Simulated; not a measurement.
# Levels of theory for RbH (CsCl type)

All numbers come from an electronic-structure code. Simulation only: non-magnetic, and no claim that this is the phase found in nature.

Structure: RbH (CsCl type), at its r2SCAN minimum. Space group Pm-3m (No. 221), cubic; a = 3.568 Å in the conventional setting, 22.72 Å³ an atom. Rb is surrounded by 8 H at 3.09 Å; H is surrounded by 8 Rb at 3.09 Å.

```
Rb H
1.0
     3.56842    0.00000    0.00000
     0.00000    3.56842    0.00000
     0.00000    0.00000    3.56842
Rb H
1 1
Direct
  0.00000 0.00000 0.00000
  0.50000 0.50000 0.50000
```

Gaps on the r2SCAN cell, each the least over its mesh and the special points:
```tsv
level	k mesh	gap (eV)	kind	edges	least direct gap (eV)
LDA	8×8×8	1.93	indirect	R → X	2.85
PBE	8×8×8	2.37	indirect	R → X	3.24
PBE+SOC	8×8×8	2.37	indirect	R → X	3.23
r2SCAN	8×8×8	2.94	indirect	R → X	3.81
HSE06	6×6×6	3.32	indirect	R → X	4.30
HSE06+SOC	4×4×4	3.32	indirect	R → X	4.30
DDH-PBE0	6×6×6	4.40	indirect	R → X	5.45
PBE0	6×6×6	4.01	indirect	R → X	5.03
r2SCAN0	6×6×6	4.35	indirect	R → X	5.36
Hartree-Fock	6×6×6	9.81	indirect	R → X	10.88
G0W0@PBE (135 empty bands, 120 eV, 4×4×4)	4×4×4	4.31	–	R → X (mesh)	–
G0W0@PBE (336 empty bands, 220 eV, 4×4×4)	4×4×4	4.36	–	R → X (mesh)	–
```
PBE: smearing of 0.02 eV; the others have fixed occupations.
Wave cutoffs: 420 eV, 500 eV (r2SCAN, r2SCAN0).
The G0W0 gap is PBE's gap over the path plus the quasiparticle shift read on the mesh. The G0W0 figures hold for the stated bands, cutoff and mesh and aren't extrapolated.

With HSE06 the valence top lies at R and the conduction bottom at X, 3.32 eV higher; the smallest vertical gap, at X, is 4.30 eV. Spin-orbit coupling changes the PBE gap by 0.00 eV, to 2.37 eV.

Taking G0W0@PBE (336 empty bands, 220 eV, 4×4×4), 4.36 eV, as the yardstick (a computed one, not at the basis limit), r2SCAN0 comes nearest, -0.01 eV off, at about 16 times r2SCAN's cost; G0W0 itself took about 28 times r2SCAN's cost. The others: DDH-PBE0 +0.04, PBE0 -0.35, HSE06 -1.04, r2SCAN -1.42, PBE -1.99, LDA -2.43, Hartree-Fock +5.45 eV. The yardstick's own error is a tenth of an eV or more. r2SCAN covers 60 % of the step from PBE to HSE06, while HSE06 needs about 11 times r2SCAN's cost (on a coarser mesh). All these functionals give a gap of the same kind, indirect.

PBE (ground state on 6×6×6): The clamped-ion dielectric constant comes out as 3.25 in all directions. Born charges, averaged over directions: Rb +1.07, H -1.07 e. r2SCAN (ground state on 6×6×6): ε∞: 3.01 in all directions. Born charges, averaged over directions: Rb +1.05, H -1.05 e.

Only the levels marked +SOC include spin-orbit coupling.

The meshes of the hybrids are coarse, so their gaps aren't converged to the digits shown.

Time and hardware: 16 timed runs behind this (inputs of 2 atoms) took 1.1 to 83 s of wall time each (median 18 s), on 2 threads (processor not recorded). Among them: LDA single point, 1.1 s; PBE band structure, 1.4 s; PBE relaxation, 5.8 s; r2SCAN relaxation, 6.1 s; HSE06 single point, 33 s; r2SCAN0 single point, 49 s. This isn't a like-for-like benchmark. The program was a development build.
